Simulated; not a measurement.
**Sn2GeO3: stable or not**

The cell was found from a structure generator's guess, not taken from experiment.

The calculation used DFT PBE, scalar-relativistic, plane waves, PAW. Plane waves to 420 eV, an 8×8×2 mesh through Γ for the 12-atom cell and 0.02 eV Gaussian smearing; no spin polarisation.

```yaml
crystal:
  lattice:
    - [3.79171, 0.00000, 0.00000]
    - [0.00000, 3.79171, 0.00000]
    - [0.00000, 0.00000, 14.70271]
  atoms:
    - { symbol: Sn, position: [0.00000, 0.50000, 0.08080] }
    - { symbol: Sn, position: [0.00000, 0.50000, 0.40774] }
    - { symbol: Sn, position: [0.50000, 0.00000, 0.91920] }
    - { symbol: Sn, position: [0.50000, 0.00000, 0.59226] }
    - { symbol: Ge, position: [0.00000, 0.50000, 0.73951] }
    - { symbol: Ge, position: [0.50000, 0.00000, 0.26049] }
    - { symbol: O, position: [0.00000, 0.00000, 0.67280] }
    - { symbol: O, position: [0.00000, 0.00000, 0.00000] }
    - { symbol: O, position: [0.00000, 0.00000, 0.32720] }
    - { symbol: O, position: [0.50000, 0.50000, 0.67280] }
    - { symbol: O, position: [0.50000, 0.50000, 0.00000] }
    - { symbol: O, position: [0.50000, 0.50000, 0.32720] }
```

Formation energies are uncorrected and refer to the elements' standard structures at the same level (O₂ as a molecule). The references include grey tin.

Question: These tests were run: energy against the elements; phonons on a 2×2×1 q mesh. What do they show?

Answer:

| test | result |
| --- | --- |
| energy against the elements | −1.177 eV/atom |
| phonons on a 2×2×1 q mesh | imaginary modes down to 146i cm⁻¹ |

It fails one test: phonons on a 2×2×1 q mesh. So it isn't even a local minimum.

Weakly bound directions are ill-defined at this level, which has no dispersion term. The run for the phonons used an 8×8×2 k mesh.

Wall times, where recorded: PBE single point (12 atoms), 4 s; PBE cell relaxation (12 atoms), 19 s; PBE phonon run, 29 min. They ran on 4 threads of Arm Neoverse V1. Launch command: `dft run input.yaml --threads 4 --pin off --max-ram 8192MiB --backend cpu --events-out ev --progress --plain --runs-dir out`. This isn't a like-for-like benchmark. The hosts were shared, so the times are rough. The program was a development build.
